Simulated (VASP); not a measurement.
A run of VASP 6.6.1 is set up as follows.

Contents of INCAR:

```
  PREC = Accurate
  ENCUT = 520
  EDIFF = 1E-7
  ISMEAR = -1
  SIGMA = 0.05
  LREAL = False
  LASPH = True
  NELM = 100
  ALGO = Fast
  ISIF = 2
  LWAVE = False
  LCHARG = False
  GGA = CA
  IBRION = 2
  NSW = 60
  EDIFFG = -0.01
  KPAR = 4
```

KPOINTS

```
Automatic mesh
0
Gamma
  12 12 1
```

POSCAR

```
MoS2
1.0
    3.1284000000      0.0000000000      0.0000000000
   -1.5642000000      2.7366402760      0.0000000000
    0.0000000000      0.0000000000     20.0000000000
Mo S
1 2
Direct
    0.3333333333      0.6666666667      0.5000000000
    0.6666666667      0.3333333333      0.5782500000
    0.6666666667      0.3333333333      0.4217500000
```

Potentials or basis: VASP PAW LDA potentials, release 64 (Mo_sv, S).

Launch:

```console
$ cat potpaw_LDA.64/Mo_sv/POTCAR potpaw_LDA.64/S/POTCAR > POTCAR
$ mpirun -np 4 vasp_std > vasp.out
```

Problem. Estimate the energy gained by relaxing.

Solution. 2.6 meV/atom.

Problem. Predict the band gap on the k mesh.

Solution. 1.78 eV, direct.

The path:
```
step  energy change (eV)  largest force (eV/Å)  pressure (GPa)
   1              0.0000                0.3841           -1.07
   2             -0.0077                0.0303           -0.49
   3             -0.0078                0.0301           -0.45
   4             -0.0078                0.0169           -0.44
   5             -0.0078                0.0008           -0.44
```

Cost: the LDA relaxation behind this (3 atoms in its input) took 47 s (wall time) on 4 MPI ranks of Intel Xeon 6975P-C (Granite Rapids). The host was shared, so the time is rough.
